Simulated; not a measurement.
Consider a crystal of Si7Ge in space group R3m (No. 160), with Si on 3a, 3a, 3a, 3a, 3a, 3a and 3a; Ge on 3a. The guess for Si7Ge was proposed by analogy with related compounds.

Method: DFT PBE, scalar-relativistic, plane waves, PAW. Cutoff 420 eV, Γ-centred mesh, Gaussian smearing, no spin polarisation.

Formation energies are uncorrected and refer to the elements' standard structures at the same level.

Q: Which cell and coordinates does it relax to?

A:

Space group R3m:H (No. 160). a = 3.890 Å, b = 3.890 Å, c = 38.112 Å, α = 90.00°, β = 90.00°, γ = 120.00°
| atom | site | symmetry | x | y | z |
| --- | --- | --- | --- | --- | --- |
| Si | 3a | 3m | 0.3333 | 0.6667 | 0.1667 |
| Si | 3a | 3m | 0.6667 | 0.3333 | 0.1462 |
| Si | 3a | 3m | 0.0000 | 0.0000 | 0.0636 |
| Si | 3a | 3m | 0.6667 | 0.3333 | 0.0840 |
| Si | 3a | 3m | 0.0000 | 0.0000 | 0.3114 |
| Si | 3a | 3m | 0.0000 | 0.0000 | 0.2494 |
| Si | 3a | 3m | 0.3333 | 0.6667 | 0.2289 |
| Ge | 3a | 3m | 0.6667 | 0.3333 | 0.3333 |

Around Si on its first site lie 4 Si at 2.37–2.38 Å; Si on its second site is surrounded by 4 Si at 2.37–2.38 Å; Si on its third site is surrounded by 3 Si at 2.38 Å and 1 Ge at 2.42 Å; Ge has 4 Si at 2.40–2.42 Å; 4 more sites not described. Another local minimum with the same sites may exist.

Q: And its energy and gap?

A: The energy over the elements is +0.008 eV/atom and the gap on the 12×12×12 mesh of the 8-atom cell is 0.55 eV. The formation energy is too near zero to say whether this cell lies below the elements.

The last run used Gaussian smearing of 0.02 eV. Kohn–Sham gaps at this level usually fall short of measured ones. Symmetry constrained the relaxation, so the result can be a saddle point.

Timing: 3 of the runs behind this (PBE cell relaxation; inputs of 8 atoms) took 1.9 to 13 min of wall time each, on one thread of Intel Xeon at 2.5 GHz (Skylake/Cascade Lake). Launch command: `dft run input.yaml --threads 1 --pin off --max-ram 2560MiB --backend cpu --events-out ev --progress --plain --runs-dir out`. The hosts were shared with other jobs. The program was a development build.
